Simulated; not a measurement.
# InP (F-43m): modes against biaxial strain in the (111) plane

Aim: how do the optical modes of InP (F-43m) shift and split under this strain?

Main program and level: unnamed code; DFT r2SCAN, scalar-relativistic, plane waves, PAW; PAW set soft_1.

The database entry behind the starting cell differs from later determinations by our own check (0.1 to 0.3 % short, probably kX units), so it need not match the best structure at ambient conditions.

### Step 1. Set-up

Symmetry: F-43m, No. 216, cubic system. Conventional cell: a = 5.861 Å, b = 5.861 Å, c = 5.861 Å, α = 90.00°, β = 90.00°, γ = 90.00°. Nearest to P lie 4 In at 2.54 Å. In has 4 P at 2.54 Å nearest. Farther neighbours are not listed.

### Step 2. Bringing the structure to rest

The cell and atoms are relaxed, since residual forces and stress would shift the frequencies.

File input.yaml:

```yaml
crystal:
  lattice:
    - [0.0, 2.9305, 2.9305]
    - [2.9305, 0.0, 2.9305]
    - [2.9305, 2.9305, 0.0]
  atoms:
    - { symbol: P, position: [0.75, 0.75, 0.75] }
    - { symbol: In, position: [0.0, 0.0, 0.0] }
kpoints:
  mp_grid: { grid: [8, 8, 8] }
hamiltonian:
  xc: r2scan
  pseudopotentials: { kind: paw, paw: { folder: soft_1 } }
scf:
  occupations: { method: gaussian, width: 0.02 }
output:
  forces: true
  stress: true
  eigenvalues: true
relax:
  adjacent_minimum: "off"
  f_tol: 0.005
  max_steps: 80
  cell: { stress_tol: 0.05 }
```

Launch:

```console
dft run input.yaml --threads 4 --pin off --max-ram 10240MiB --backend cpu --events-out ev --progress --plain --runs-dir out
```

Numbers of over 12 decimals in the logs are rounded to 6 here.

Log:

```text
Engine: dft, aarch64-unknown-linux-gnu
Pseudopotentials: kind: paw
Pseudopotential: P, paw, valence charge 5, recommended cutoff 500 eV (meta_gga), soft_1/P.paw
Pseudopotential: In, paw, valence charge 13, recommended cutoff 500 eV (meta_gga), soft_1/In.paw
Functional definition: r2SCAN
  parameter k0 = 0.174
  parameter k1 = 0.065
  parameter a1 = 4.9479
  exchange = r2scan_x(k0 = k0, k1 = k1, a1 = a1)
  correlation = r2scan_c
Crystal: 2 atoms, lattice volume = 50.333 Å³
Basis set: ecut = 500 eV, 1243 PW (Γ), exchange–correlation on 128×128×128 points (64 copies of the dense FFT grid, shifted against one another)
Bands: 13, of which v1, the nominal top of the filled ones, is band 9 counted from 1 (8 counted from 0)
Symmetry: 24 space group operations
Space group: F-43m (ITA 216), of the structure as read, at distance tolerance 3.7e-5 Å
k-points: 29 of 512 (time reversal used)
Non-local potential: P, projectors of the file, l = 0: 2, l = 1: 2, l = 2: 1
Non-local potential: In, projectors of the file, l = 0: 2, l = 1: 2, l = 2: 2, l = 3: 1
PAW form: soft (Blöchl's): semilocal exchange-correlation on the pseudo side does not see the compensation charge
PAW frozen core: P, regenerated for the run's functional (the file was generated under x = pbe(κ = 0.804, μ = 0.219515), c = pbe(β = 0.066725))
PAW frozen core: In, regenerated for the run's functional (the file was generated under x = pbe(κ = 0.804, μ = 0.219515), c = pbe(β = 0.066725))
PAW one-centre angular grid: P, 302 points (default); XC on 160 Gauss nodes
PAW one-centre angular grid: In, 590 points (default); XC on 160 Gauss nodes
Initial density: superposition of atomic densities (chi_scale 0.1, normalization cell, long waves kept (reshape's long-wave potential 0.00 eV rms))
Initial wavefunctions: pseudopotential atomic-orbital guess
Functional: x = r2scan, c = r2scan; τ floored in thin density (d = 2e-4 eV/Å³)
SCF iter   1: F=—  HF=-6371.881042 eV  |F-HF|=—  |Δ(HF+E_count)|=         —  Δρ=3.59e-2  dr2=8.11e-1  dr2_τ=2.42e-2  ethr=3.10e-3  ⟨swp⟩=6.7  Hψ=2667  notcnv=0
preconditioner: auto → none  [insulator: Δε(μ)=1.272 eV  Ē_g=15.330 eV  σ=0.020 eV  W_gap=1.00  n_scr=14 (ndim 8)  ℏωp=22.2 eV  f_vac=0.000  D(μ)=0.00/eV (n_scr^D=0)  ε∞_Penn≈3.1]
SCF iter   2: F=—  HF=-6371.777571 eV  |F-HF|=—  |Δ(HF+E_count)|=   1.03e-1  Δρ=1.67e-2  dr2=8.54e-2  dr2_τ=1.92e-3  ethr=3.10e-3  ⟨swp⟩=3.2  Hψ=863  notcnv=0
SCF iter   3: F=—  HF=-6371.793009 eV  |F-HF|=—  |Δ(HF+E_count)|=   1.54e-2  Δρ=5.91e-3  dr2=1.31e-2  dr2_τ=5.26e-4  ethr=4.74e-4  ⟨swp⟩=2.9  Hψ=633  notcnv=0
SCF iter   4: F=—  HF=-6371.794336 eV  |F-HF|=—  |Δ(HF+E_count)|=   1.33e-3  Δρ=9.04e-4  dr2=3.40e-4  dr2_τ=1.11e-5  ethr=7.29e-5  ⟨swp⟩=3.6  Hψ=773  notcnv=0
SCF iter   5: F=—  HF=-6371.794238 eV  |F-HF|=—  |Δ(HF+E_count)|=   9.73e-5  Δρ=1.72e-4  dr2=5.88e-6  dr2_τ=3.98e-7  ethr=1.89e-6  ⟨swp⟩=2.0  Hψ=646  notcnv=0
SCF iter   6: F=—  HF=-6371.794236 eV  |F-HF|=—  |Δ(HF+E_count)|=   2.36e-6  Δρ=2.36e-5  dr2=3.85e-7  dr2_τ=4.96e-9  ethr=3.27e-8  ⟨swp⟩=3.0  Hψ=660  notcnv=0
SCF iter   7: F=-6371.794236 eV  HF=-6371.794236 eV  |F-HF|=2.50e-9  |Δ(HF+E_count)|=   6.00e-8  Δρ=3.73e-6  dr2=7.60e-9  dr2_τ=9.88e-11  ethr=5.56e-10  ⟨swp⟩=7.2  Hψ=2049  notcnv=0
SCF 1 converged in 7 iterations: F = -6371.794236 eV  dr2 = 7.60e-9
  greatest PAW one-centre occupation: 0.981 electrons in one spin orbital (limit 2), on the In atom at site 1 (counted from 0), in its partial waves of l = 2
relax step   1: F+E_penalty+E_count = -6371.79423601 eV  Δ(F+E_penalty+E_count) = +0.000e0 eV  max|allowed force component| = 2.498e-16 eV/Å  Δτ_max = 0.0000 Å  P = +1.707 GPa  Ω = 50.333 Å³  (7 SCF iters, dr2 threshold 1.00e-7 eV, accepted)
Crystal: 2 atoms, lattice volume = 51.790 Å³
Basis set: ecut = 500 eV, 1363 PW (Γ), exchange–correlation on 128×128×128 points (64 copies of the dense FFT grid, shifted against one another)
Initial density: handed on by an earlier stage of this run
Initial wavefunctions: those handed on with the density
iter 1 solved again at ethr=3.61e-6 eV; its pass at ethr=3.10e-3 eV (dr2=6.50e-4 eV) is discarded
SCF iter   1: F=—  HF=-6371.788173 eV  |F-HF|=—  |Δ(HF+E_count)|=         —  Δρ=8.33e-4  dr2=6.14e-4  dr2_τ=3.48e-3  ethr=3.61e-6  ⟨swp⟩=2.0  Hψ=3016  notcnv=0
preconditioner: auto → none  [insulator: Δε(μ)=1.026 eV  Ē_g=15.342 eV  σ=0.020 eV  W_gap=1.00  n_scr=14 (ndim 8)  ℏωp=21.9 eV  f_vac=0.021  D(μ)=0.00/eV (n_scr^D=0)  ε∞_Penn≈3.0]
SCF iter   2: F=—  HF=-6371.800257 eV  |F-HF|=—  |Δ(HF+E_count)|=   1.21e-2  Δρ=7.68e-4  dr2=5.02e-4  dr2_τ=5.77e-6  ethr=3.41e-6  ⟨swp⟩=2.5  Hψ=789  notcnv=0
SCF iter   3: F=—  HF=-6371.800216 eV  |F-HF|=—  |Δ(HF+E_count)|=   4.06e-5  Δρ=3.79e-4  dr2=1.23e-4  dr2_τ=3.18e-6  ethr=2.79e-6  ⟨swp⟩=2.0  Hψ=587  notcnv=0
SCF iter   4: F=—  HF=-6371.800178 eV  |F-HF|=—  |Δ(HF+E_count)|=   3.84e-5  Δρ=7.42e-5  dr2=1.92e-6  dr2_τ=1.57e-7  ethr=6.86e-7  ⟨swp⟩=2.0  Hψ=478  notcnv=0
SCF iter   5: F=—  HF=-6371.800179 eV  |F-HF|=—  |Δ(HF+E_count)|=   7.39e-7  Δρ=2.48e-5  dr2=3.78e-7  dr2_τ=7.18e-9  ethr=1.07e-8  ⟨swp⟩=2.0  Hψ=612  notcnv=0
SCF iter   6: F=-6371.800179 eV  HF=-6371.800179 eV  |F-HF|=1.15e-8  |Δ(HF+E_count)|=   7.45e-8  Δρ=5.79e-6  dr2=2.24e-8  dr2_τ=4.26e-10  ethr=1.11e-9  ⟨swp⟩=7.4  Hψ=2044  notcnv=0
SCF 2 converged in 6 iterations: F = -6371.800179 eV  dr2 = 2.24e-8
relax step   2: F+E_penalty+E_count = -6371.80017873 eV  Δ(F+E_penalty+E_count) = -5.943e-3 eV  max|allowed force component| = 5.089e-17 eV/Å  Δτ_max = 0.0000 Å  P = -0.330 GPa  Ω = 51.790 Å³  energy of the carried Pulay correction = -7.644e-5 eV  (6 SCF iters, dr2 threshold 2.00e-7 eV, accepted)
Crystal: 2 atoms, lattice volume = 51.549 Å³
iter 1 solved again at ethr=9.72e-8 eV; its pass at ethr=3.10e-3 eV (dr2=1.75e-5 eV) is discarded
SCF iter   1: F=—  HF=-6371.800126 eV  |F-HF|=—  |Δ(HF+E_count)|=         —  Δρ=1.35e-4  dr2=1.63e-5  dr2_τ=9.12e-5  ethr=9.72e-8  ⟨swp⟩=3.1  Hψ=2902  notcnv=0
preconditioner: auto → none  [insulator: Δε(μ)=1.016 eV  Ē_g=15.368 eV  σ=0.020 eV  W_gap=1.00  n_scr=14 (ndim 8)  ℏωp=21.9 eV  f_vac=0.014  D(μ)=0.00/eV (n_scr^D=0)  ε∞_Penn≈3.0]
SCF iter   2: F=—  HF=-6371.800453 eV  |F-HF|=—  |Δ(HF+E_count)|=   3.27e-4  Δρ=1.24e-4  dr2=1.25e-5  dr2_τ=1.33e-7  ethr=9.04e-8  ⟨swp⟩=2.0  Hψ=672  notcnv=0
SCF iter   3: F=—  HF=-6371.800452 eV  |F-HF|=—  |Δ(HF+E_count)|=   1.18e-6  Δρ=5.33e-5  dr2=2.04e-6  dr2_τ=5.85e-8  ethr=6.96e-8  ⟨swp⟩=2.0  Hψ=489  notcnv=0
SCF iter   4: F=-6371.800451 eV  HF=-6371.800451 eV  |F-HF|=1.22e-8  |Δ(HF+E_count)|=   4.86e-7  Δρ=1.18e-5  dr2=5.73e-8  dr2_τ=2.50e-9  ethr=1.11e-9  ⟨swp⟩=5.0  Hψ=2127  notcnv=0
SCF 3 converged in 4 iterations: F = -6371.800451 eV  dr2 = 5.73e-8
relax step   3: F+E_penalty+E_count = -6371.80045142 eV  Δ(F+E_penalty+E_count) = -2.727e-4 eV  max|allowed force component| = 5.551e-17 eV/Å  Δτ_max = 0.0000 Å  P = -0.013 GPa  Ω = 51.549 Å³  energy of the carried Pulay correction = -6.391e-5 eV  (4 SCF iters, dr2 threshold 2.00e-7 eV, accepted)
Initial wavefunctions: pseudopotential atomic-orbital guess (no wavefunctions were taken with the density)
iter 1 solved again at ethr=1.19e-6 eV; its pass at ethr=3.10e-3 eV (dr2=2.14e-4 eV) is discarded
SCF iter   1: F=—  HF=-6371.799626 eV  |F-HF|=—  |Δ(HF+E_count)|=         —  Δρ=3.65e-4  dr2=1.28e-6  dr2_τ=4.54e-8  ethr=1.19e-6  ⟨swp⟩=3.5  Hψ=3767  notcnv=0
preconditioner: auto → none  [insulator: Δε(μ)=1.021 eV  Ē_g=15.367 eV  σ=0.020 eV  W_gap=1.00  n_scr=14 (ndim 8)  ℏωp=21.9 eV  f_vac=0.015  D(μ)=0.00/eV (n_scr^D=0)  ε∞_Penn≈3.0]
SCF iter   2: F=—  HF=-6371.800379 eV  |F-HF|=—  |Δ(HF+E_count)|=   7.53e-4  Δρ=1.82e-4  dr2=3.07e-7  dr2_τ=4.18e-6  ethr=7.13e-9  ⟨swp⟩=2.1  Hψ=578  notcnv=0
SCF iter   3: F=—  HF=-6371.800514 eV  |F-HF|=—  |Δ(HF+E_count)|=   1.35e-4  Δρ=1.28e-5  dr2=1.39e-8  dr2_τ=1.96e-8  ethr=1.71e-9  ⟨swp⟩=2.0  Hψ=501  notcnv=0
SCF iter   4: F=—  HF=-6371.800515 eV  |F-HF|=—  |Δ(HF+E_count)|=   6.97e-7  Δρ=1.06e-6  dr2=3.74e-10  dr2_τ=4.77e-11  ethr=7.71e-11  ⟨swp⟩=2.3  Hψ=524  notcnv=0
SCF iter   5: F=—  HF=-6371.800515 eV  |F-HF|=—  |Δ(HF+E_count)|=  1.33e-10  Δρ=4.79e-7  dr2=8.88e-11  dr2_τ=3.04e-12  ethr=2.08e-12  ⟨swp⟩=2.4  Hψ=652  notcnv=0
SCF iter   6: F=-6371.800515 eV  HF=-6371.800515 eV  |F-HF|=7.28e-12  |Δ(HF+E_count)|=  4.15e-10  Δρ=9.40e-8  dr2=6.72e-12  dr2_τ=5.37e-13  ethr=1.00e-12  ⟨swp⟩=6.0  Hψ=2060  notcnv=0
SCF 4 converged in 6 iterations: F = -6371.800515 eV  dr2 = 6.72e-12
relax step   4: F+E_penalty+E_count = -6371.80051501 eV  Δ(F+E_penalty+E_count) = -6.359e-5 eV  max|allowed force component| = 5.089e-17 eV/Å  Δτ_max = 0.0000 Å  P = -0.013 GPa  Ω = 51.549 Å³  stress off target by 1.28e-2 GPa  SCF on the basis re-selected at this cell (its energy is not comparable with the rows above)  (6 SCF iters)
basis re-selected at this cell: Δ(F+E_penalty+E_count) = -6.359e-5 eV, ΔP = +0.001 GPa vs the last step (what re-selecting the basis moved, of the pressure what is left beyond the Pulay correction that the steps carried, after the strain that the cell walked since its last selection, with what the two solves' SCF thresholds leave and, on support functions, any second-order correction that the steps lacked; it is no m [...]
SCF converged after 6 iterations
Free energy (F): -6371.800515 eV
Harris-Foulkes:  -6371.800515 eV  (|F-HF|=7.28e-12)
Internal energy: -6371.800515 eV  (E = F + TS)
E sigma→0 (E₀):  -6371.800515 eV
Fermi energy:    7.062772 eV
--- Per-component energies (eV) ---
  E_band       = -65.346806
  E_kinetic    = 286.778753
  E_local      = -1346.546688  (includes V_loc(G=0)·N_el)
  E_nonlocal   = 359.180871
  E_hartree    = 540.818706
  E_xc         = -199.140827
  E_vxc        = -159.173699  (∫ρ·V_xc dr)
  E_paw        = -4802.727282  (= ΣΔE_a)
  E_vpaw       = -296.578145  (= ΣTr[D̂ρ^β])
  E_aug_tail   = -0.000077  (compensation charges beyond the density's cutoff)
  E_vtau       = 9.354690  (kinetic-family band-sum trace: ∫τ·v_τ [+ j·A + Jᵃ·Aᵃ] dr)
  E_ewald      = -1211.038679
  E_core_change = 0.874707  (= ΣΔE_core)
  E_smearing   = -0.000000  (= −TS)
  E_closure    = -0.000000  (closes the sum)
  Σ components = -6371.800515   (vs F -6371.800515, Δ=0.00e0)
--- Forces (eV/Å), atoms counted from 1 ---
  atom   1  P      0.00000000    -0.00000000    -0.00000000
  atom   2  In    -0.00000000     0.00000000     0.00000000
  max |Σ_I F_I| component: 3.01e-17 eV/Å
--- Stress (GPa, compression-positive) ---
       -0.012780       0.000000      -0.000000
       -0.000000      -0.012780       0.000000
       -0.000000       0.000000      -0.012780
  P = ⅓ Tr σ = -0.0128 GPa (-0.128 kbar)
--- Band table (eV; the first three rows and the last of 29) ---
  k-point 0: bands = [... 5 lower, -5.2819, 6.5518, 6.5518, 6.5518, 7.5733, 10.9764, 10.9764, 10.9764]
  k-point 1: bands = [... 5 lower, -5.1010, 5.0538, 6.3678, 6.3678, 8.4841, 11.1249, 11.2559, 11.2559]
  k-point 2: bands = [... 5 lower, -4.5980, 3.1129, 5.9968, 5.9968, 8.6474, 11.6828, 11.6828, 12.2281]
  k-point 28: bands = [... 5 lower, -2.8367, 0.9385, 3.5919, 3.6569, 11.1214, 11.2354, 12.5232, 13.1252]
--- Relaxed structure (3 steps of the walk, 3 accepted, 1 SCFs on fresh bases) ---
  F+E_penalty+E_count = -6371.80051501 eV   max|allowed force component| = 5.089e-17 eV/Å   (the final SCF, on the basis selected at the relaxed cell)
  cell:  # Å, volume = 51.5486 Å³
    - [0, 2.953899, 2.953899]
    - [2.953899, 0, 2.953899]
    - [2.953899, 2.953899, 0]
  atoms:
    - { symbol: P, position: [0.75, 0.75, 0.75] }
    - { symbol: In, position: [0, 0, 0] }
```

The job ended after 11 s (4 threads of Arm Neoverse N1, shared host; peak memory 0.48 GiB).

The steps of the relaxation:

```csv
step,energy less that of the first step (eV),largest force component (eV/Å),pressure (GPa),volume (Å³)
1,0.0000,0.0000,1.71,50.33
2,-0.0059,0.0000,-0.33,51.79
3,-0.0062,0.0000,-0.01,51.55
4*,-0.0063,0.0000,-0.01,51.55
```

Relaxation steps marked * repeat the geometry before them on a plane-wave basis chosen anew for their cell, so energy and pressure can jump there.

Forces are held to the 24 operations that the run works with; a distortion that breaks them can't arise in this run.

```csv
"conventional cell, symmetrised",before,after,change
a (Å),5.861,5.908,+0.8 %
b (Å),5.861,5.908,+0.8 %
c (Å),5.861,5.908,+0.8 %
volume (Å³/atom),25.17,25.77,+2.4 %
```

The relaxed structure:

```xyz
2
Lattice="0.0000 2.9539 2.9539 2.9539 0.0000 2.9539 2.9539 2.9539 0.0000" Properties=species:S:1:pos:R:3 pbc="T T T"
P     4.4308    4.4308    4.4308
In    0.0000    0.0000    0.0000
```

This step gave:

```yaml
pressure: -0.01278 GPa
gap_on_the_k_mesh: 1.022 eV
volume_per_atom: 25.77 Å³
```

In this step the volume went from 25.17 to 25.77 Å³/atom.

### Step 3. Tight relaxation

A first tight relaxation and response on 8×8×8 k points, not shown, drew a warning on the mesh, so the tight relaxation is repeated on 12×12×12 points.

input.yaml, the sections that differ from step 2:

```yaml
crystal:
  lattice:
    - [0.0, 2.9536702815, 2.9536702815]
    - [2.9536702815, 0.0, 2.9536702815]
    - [2.9536702815, 2.9536702815, 0.0]
  atoms:
    - { symbol: P, position: [0.75, 0.75, 0.75] }
    - { symbol: In, position: [0.0, 0.0, 0.0] }
kpoints:
  mp_grid: { grid: [12, 12, 12] }
scf:
  occupations: { method: fixed }
relax:
  adjacent_minimum: "off"
  f_tol: 0.001
  max_steps: 60
  cell: { stress_tol: 0.01 }
# hamiltonian, output: as in step 2
```

Log:

```text
[...]
Crystal: 2 atoms, lattice volume = 51.537 Å³
Basis set: ecut = 500 eV, 1363 PW (Γ), exchange–correlation on 128×128×128 points (64 copies of the dense FFT grid, shifted against one another)
Bands: 13, of which v1, the nominal top of the filled ones, is band 9 counted from 1 (8 counted from 0)
Symmetry: 24 space group operations
[...]
k-point 71: bands = [... 5 lower, -2.8355, 0.9399, 3.5931, 3.6580, 11.1239, 11.2385, 12.5263, 13.1277]
--- Relaxed structure (1 steps of the walk, 1 accepted, 1 SCFs on fresh bases) ---
[...]
cell:  # Å, volume = 51.5366 Å³
    - [0.0, 2.9536702815, 2.9536702815]
    - [2.9536702815, 0.0, 2.9536702815]
    - [2.9536702815, 2.9536702815, 0.0]
  atoms:
    - { symbol: P, position: [0.75, 0.75, 0.75] }
    - { symbol: In, position: [0.0, 0.0, 0.0] }
[key lines of the parts left out:]
SCF converged after 5 iterations
Free energy (F): -6371.802061 eV
Fermi energy:    6.553567 eV
P = ⅓ Tr σ = 0.0099 GPa (0.099 kbar)
```

Wall time 13 s (4 threads); peak memory 0.54 GiB.

Little changed from the start: no atom moved by 0.005 Å and no cell edge by 0.1 %.

Numbers from this step:

```yaml
pressure: 0.009859 GPa
gap_on_the_k_mesh: 1.023 eV
```

The forces vanish by symmetry and the pressure is 0.010 GPa, within the tolerances set. The cell now holds 25.77 Å³/atom.

(Part 1 of 3 ends here.)

[Logs are printed without paths, hosts, clocks, repeated set-up lines and the standing remarks that a program may print on its own settings, such as how far it seeks lower states.]

[Hosts, paths, dates, database ids (printed as entryN), source tags and the programs' standing remarks are cut or masked in the printed files.]
